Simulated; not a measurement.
**Stability of a relaxed cell of NbRu**

Atoms and cell were relaxed at zero pressure (1.4 % in volume from the start). The relaxed cell:

```
CELL_PARAMETERS angstrom
4.32819 0.00000 0.00000
0.00000 4.32819 0.00000
0.00000 0.00000 3.41439
ATOMIC_POSITIONS crystal
Ru 0.00000 0.00000 0.00000
Nb 0.00000 0.50000 0.50000
Nb 0.50000 0.00000 0.50000
Ru 0.50000 0.50000 0.00000
```

Space group P4/mmm (No. 123); conventional cell a = 3.060 Å, b = 3.060 Å, c = 3.414 Å, α = 90.00°, β = 90.00°, γ = 90.00°.

All energies were calculated with an electronic-structure code (PBE; 420 eV; 8×8×8 Γ-centred mesh; fermi-dirac occupations of width 0.100 eV). Spin: none; no U, no spin-orbit coupling.

Question: Where does it lie against the elements?

Answer: -0.191 eV an atom at 0 K against the elements' lowest computed crystals and the free molecules of gases, with no empirical correction.

Question: Is it stable against splitting into other phases?

Answer: Among the phases that we computed and relaxed alike, the lowest mixture with other formulas is 50 % Nb3Ru + 50 % NbRu₃ (shares of atoms). The cell lies 22 meV an atom below it, so this formula doesn't split. No lower structure of the same formula is in the table beyond the error of 20 meV, so it is stable at this level.

The start was: a known structure type with other elements put in, at an estimated volume. An invented cell need not be a known compound.

Caveats: differences under 20 meV an atom lie within the error of meshes and cutoff; no moments were allowed, so a magnetic state may lie lower; the relaxation keeps the start's symmetry, so a distorted cell may lie lower.

Time and hardware: the run behind this (4 atoms in its input) took 64 s of wall time on 2 threads of Arm Neoverse V1. Command: `dft run input.yaml --threads 2 --pin off --max-ram 3584MiB --backend cpu --events-out ev --progress --plain --runs-dir out`. The host was shared, so the time is rough. The program was a development build.
